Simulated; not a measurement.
Computed with DFT PBE, scalar-relativistic, plane waves, PAW. All cells share a 420 eV cutoff and Γ-centred k meshes spaced about 0.3 Å⁻¹ or finer (0.25 for metals, 2π included). Collinear spin where magnetic atoms keep a moment.

These are static total energies at zero pressure.

Compare these two cells of ScTiSe3, each relaxed at this level.

A. (ferromagnetic moments up to 0.6 μB)

```cif
data_structure
_symmetry_space_group_name_H-M 'P4mm'
_symmetry_Int_Tables_number 99
_cell_length_a 4.6908
_cell_length_b 4.6908
_cell_length_c 6.2256
_cell_angle_alpha 90.000
_cell_angle_beta 90.000
_cell_angle_gamma 90.000
_cell_volume 136.98
loop_
_atom_site_label
_atom_site_type_symbol
_atom_site_symmetry_multiplicity
_atom_site_Wyckoff_symbol
_atom_site_fract_x
_atom_site_fract_y
_atom_site_fract_z
_atom_site_occupancy
Sc1 Sc 1 b 0.50000 0.50000 0.62575 1
Ti1 Ti 1 a 0.00000 0.00000 0.24231 1
Se1 Se 2 c 0.50000 0.00000 0.40913 1
Se2 Se 1 a 0.00000 0.00000 0.86176 1
```

B. (ferromagnetic moments up to 0.9 μB)

```cif
data_structure
_symmetry_space_group_name_H-M 'P4mm'
_symmetry_Int_Tables_number 99
_cell_length_a 4.5973
_cell_length_b 4.5973
_cell_length_c 6.5449
_cell_angle_alpha 90.000
_cell_angle_beta 90.000
_cell_angle_gamma 90.000
_cell_volume 138.33
loop_
_atom_site_label
_atom_site_type_symbol
_atom_site_symmetry_multiplicity
_atom_site_Wyckoff_symbol
_atom_site_fract_x
_atom_site_fract_y
_atom_site_fract_z
_atom_site_occupancy
Sc1 Sc 1 a 0.00000 0.00000 0.04048 1
Ti1 Ti 1 b 0.50000 0.50000 0.43598 1
Se1 Se 2 c 0.50000 0.00000 0.23774 1
Se2 Se 1 a 0.00000 0.00000 0.65625 1
```

Question: Which arrangement of the elements on these sites is preferred, and by what margin?

Answer: A is lower, by 113 meV/atom. The two share one framework of sites and differ in which element sits where. A has space group P4mm (No. 99), 27.4 Å³/atom and no gap on its mesh; B has space group P4mm (No. 99), 27.7 Å³/atom and no gap. Counting Se atoms around Sc and Ti (those within 1.25 times the shortest such distance or 1.15 times the sum of covalent radii), A has Sc 4, Ti 5 and B has Sc 5, Ti 4. In A, Sc is surrounded by 4 Se at 2.71 Å; around Ti lie 1 Se at 2.37 Å and 4 Se at 2.57 Å; around Se on a site of symmetry 2mm lie 2 Ti at 2.57 Å and 2 Sc at 2.71 Å; 1 more site not described. In B, around Sc lie 5 Se at 2.51–2.64 Å; Ti is surrounded by 4 Se at 2.64 Å; Se on a site of symmetry 2mm is surrounded by 2 Sc at 2.64 Å and 2 Ti at 2.64 Å; 1 more site not described. Both come from trial cells of a structure search.

Weakly bound directions are ill-defined at this level, which has no dispersion term (P4mm at 27.7 Å³/atom), and this can change margins and order among such cells. The magnetic state reached may not be the lowest. Cells relaxed within their symmetry can be saddle points.

Cost: two of the runs behind this (PBE cell relaxation; inputs of 5 atoms) took 16 min of wall time each, on one thread of Intel Xeon at 2.5 GHz (Skylake/Cascade Lake). Launch command: `dft run input.yaml --threads 1 --pin off --max-ram 2560MiB --backend cpu --events-out ev --progress --plain --runs-dir out`. The hosts were shared with other jobs. The program was a development build.
